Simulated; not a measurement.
MgSe:

```
Mg Se
1.0
     4.49026    0.00000    0.00000
    -2.24513    3.88868    0.00000
     0.00000    0.00000    2.75881
Mg Se
1 1
Direct
  0.00000 0.00000 0.00000
  0.66667 0.33333 0.50000
```

The cell was built by a generator and needn't be a form met in nature.

| Item | Value |
| --- | --- |
| Program | unnamed code |
| Task | relaxation of cell and atoms |
| Functional | HSE03 |
| Potentials or basis | built-in PAW |
| Cutoff | 420 eV (not typed: the program's choice for these potentials) |
| k mesh | 4 × 4 × 5 |
| Occupations | fermi-dirac, width 0.05 eV |
| Spin | no spin polarisation |

At the start: volume 24.09 Å³/atom.

Problem. How do energy, volume and symmetry change on relaxing?

Solution. It ends after 12 steps and the volume is 21.55 Å³/atom (-10.5 %); space group P-6m2 (No. 187, to 0.05 Å).

The path:
```
step  energy change (eV)  largest force (eV/Å)  volume (Å³)
   1              0.0000                0.0000        48.17
   2             -0.3281                0.0000        48.45
   3             -0.5393                0.0000        45.18
   4             -0.8941                0.0000        44.28
   5             -1.2097                0.0000        42.92
   6             -1.3259                0.0000        41.98
   7             -1.3335                0.0000        42.94
   8             -1.3336                0.0000        42.89
   9             -1.3447                0.0000        42.89
  10             -1.3455                0.0000        43.07
  11             -1.3455                0.0000        43.11
  12             -1.3455                0.0000        43.11
```

Final structure:
```
Mg Se
1.0
     3.78999    0.00000    0.00000
    -1.89499    3.28222    0.00000
     0.00000    0.00000    3.46530
Mg Se
1 1
Cartesian
  0.0000 0.0000 0.0000
  1.8950 1.0941 1.7326
```

Caveat: the k mesh is coarse (spacing up to 0.46 Å⁻¹), so the values aren't converged, least of all with exact exchange; the plane-wave basis is chosen anew once the cell has moved, so the energies of steps on either side of that aren't comparable; the PAW data sets come from PBE, with cores solved anew for the run's functional, which leaves a small shift of forces and pressure.

Time and hardware: the HSE03 cell relaxation behind this (2 atoms in its input) needed 2.1 min on one NVIDIA H100 GPU, with 2 threads of AMD EPYC 7R13 (Zen 3). The host was shared with other jobs. The program was a development build.
